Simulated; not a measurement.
Here is an unrelaxed guess for CdP₄.

```xyz
5
Lattice="4.4035 0.0000 0.0000 0.0000 4.4035 0.0000 0.0000 0.0000 5.2467" Properties=species:S:1:pos:R:3 pbc="T T T"
Cd    0.0000    0.0000    2.6234
P     0.0000    2.2018    3.7604
P     2.2018    0.0000    3.7604
P     0.0000    2.2018    1.4864
P     2.2018    0.0000    1.4864
```

The calculation used DFT PBE, scalar-relativistic, plane waves, PAW. Cutoff 420 eV; k points 4×4×4 on the computed 5-atom cell (Γ-centred); Gaussian smearing, width 0.10 eV; no spin polarisation.

Energies over the elements count from the elements' standard structures at the same level, with no fitted energy shifts. The references include black phosphorus.

Q: What does a single point on this coarse mesh give?

A: The pressure is 12.5 GPa (the mean over three directions, positive in compression), the largest force is 0.63 eV/Å, and the energy is +1.00 eV/atom against the elements. The shortest distance is 2.27 Å.

Q: Is it a good guess?

A: A rough one: relaxing gains about 0.35 eV/atom (the start's value is from the coarse mesh, so the gain is rough) in 19 ionic steps and ends at +0.65 eV/atom on the finer mesh. The symmetry stays P4/mmm (No. 123). The volume per atom grows by 64.0 %, from 20.3 to 33.4 Å³. The shortest distance goes from 2.27 Å (P–P) to 2.00 Å (P–P). Conventional cell: a = 5.276 Å, c = 5.996 Å. Cd is surrounded by 8 P at 2.82 Å; P has 1 P at 2.00 Å and 2 Cd at 2.82 Å.

The last run used an 8×8×8 mesh for its 5-atom cell and Gaussian smearing of 0.10 eV. No dispersion correction is applied, so the spacing and binding between layers, chains or molecules are poorly described. The reference form of P is held partly by dispersion forces, which this level lacks. The relaxation can't lower the symmetry of the start, and the grade says only how near the guess is to its own end. A structure relaxed within its symmetry needn't be a true minimum. Another cell of CdP4 relaxed alike, in Cm, lies 0.55 eV/atom lower, so this cell isn't the stable form at this level.

Wall time of the runs with 5 atoms in the input, where recorded: PBE single point, 2.9 s; PBE cell relaxation (3 runs), 49 s to 6.8 min each. They ran on one thread of Arm Neoverse V1. Launch command: `dft run input.yaml --threads 1 --pin off --max-ram 2560MiB --backend cpu --events-out ev --progress --plain --runs-dir out`. Each time covers all that its run computed. The hosts were shared, so the times are rough. The program was a development build.
